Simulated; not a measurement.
All numbers below come from DFT PBE, scalar-relativistic, plane waves, PAW. Settings: cutoff 420 eV, Γ-centred meshes spaced at most about 0.3 Å⁻¹, and about 0.25 Å⁻¹ or finer for metals (2π included), Gaussian smearing. No spin polarisation.

Temperature and zero-point effects are left out.

Question: Order these relaxed structures of MoH4Cl by energy, lowest first, with the energy over the lowest of them.
1.

Space group P3m1 (No. 156). a = 2.953 Å, b = 2.953 Å, c = 16.849 Å, α = 90.00°, β = 90.00°, γ = 120.00°
| atom | site | symmetry | x | y | z |
| --- | --- | --- | --- | --- | --- |
| H | 1a | 3m. | 0.0000 | 0.0000 | 0.4875 |
| H | 1b | 3m. | 0.3333 | 0.6667 | 0.1240 |
| H | 1b | 3m. | 0.3333 | 0.6667 | 0.2408 |
| H | 1a | 3m. | 0.0000 | 0.0000 | 0.2820 |
| Mo | 1a | 3m. | 0.0000 | 0.0000 | 0.1833 |
| Cl | 1b | 3m. | 0.3333 | 0.6667 | 0.4879 |

2.

Space group R3m:H (No. 160). a = 3.361 Å, b = 3.361 Å, c = 20.204 Å, α = 90.00°, β = 90.00°, γ = 120.00°
```json
{"atom": "H", "site": "9b", "symmetry": ".m", "x": "0.1657", "y": "0.8343", "z": "0.2148"}
{"atom": "H", "site": "3a", "symmetry": "3m", "x": "0.6667", "y": "0.3333", "z": "0.1729"}
{"atom": "Mo", "site": "3a", "symmetry": "3m", "x": "0.6667", "y": "0.3333", "z": "0.2556"}
{"atom": "Cl", "site": "3a", "symmetry": "3m", "x": "0.3333", "y": "0.6667", "z": "0.0104"}
```

3.

Space group P4/mmm (No. 123). a = 2.751 Å, b = 2.751 Å, c = 9.497 Å, α = 90.00°, β = 90.00°, γ = 90.00°
```json
{"atom": "H", "site": "4i", "symmetry": "2mm.", "x": "0.5000", "y": "0.0000", "z": "0.8666"}
{"atom": "Mo", "site": "1a", "symmetry": "4/mmm", "x": "0.0000", "y": "0.0000", "z": "0.0000"}
{"atom": "Cl", "site": "1d", "symmetry": "4/mmm", "x": "0.5000", "y": "0.5000", "z": "0.5000"}
```

4.

Space group P1 (No. 1). a = 3.054 Å, b = 3.587 Å, c = 7.051 Å, α = 78.03°, β = 80.51°, γ = 65.20°
| atom | site | symmetry | x | y | z |
| --- | --- | --- | --- | --- | --- |
| H | 1a | 1 | 0.4435 | 0.9184 | 0.3786 |
| H | 1a | 1 | 0.7378 | 0.2730 | 0.4563 |
| H | 1a | 1 | 0.1968 | 0.5232 | 0.2514 |
| H | 1a | 1 | 0.9673 | 0.8078 | 0.4588 |
| Mo | 1a | 1 | 0.9052 | 0.1006 | 0.2426 |
| Cl | 1a | 1 | 0.4994 | 0.1270 | 0.9623 |

Answer: 4 (0 meV/atom), 2 (133 meV/atom), 1 (186 meV/atom), 3 (252 meV/atom). Counting Cl or H atoms around Mo (for each partner element, those within 1.25 times its shortest distance or 1.15 times the sum of covalent radii, where it is the nearest in units of that sum or under 1.3; a plus sign parts groups by distance over the sum of covalent radii): cell 4 has Mo 9; cell 2 has Mo 10; cell 1 has Mo 1+6; cell 3 has Mo 8. Origin: cell 1, cell 2 and cell 3, invented; cell 4, invented, then shaken at random and relaxed again.

No dispersion correction is applied, so the spacing and binding between layers, chains or molecules are poorly described (P1, R3m, P3m1, P4/mmm), and this can change margins and order among such cells. With hydrogen, zero-point motion can shift such differences by 10 meV/atom or more. A magnetic state wasn't ruled out in cells without spin, among them P1, P3m1, P4/mmm. Cells relaxed within their symmetry can be saddle points. Some candidate types were left out of the draw beforehand, so a known form may be missing.
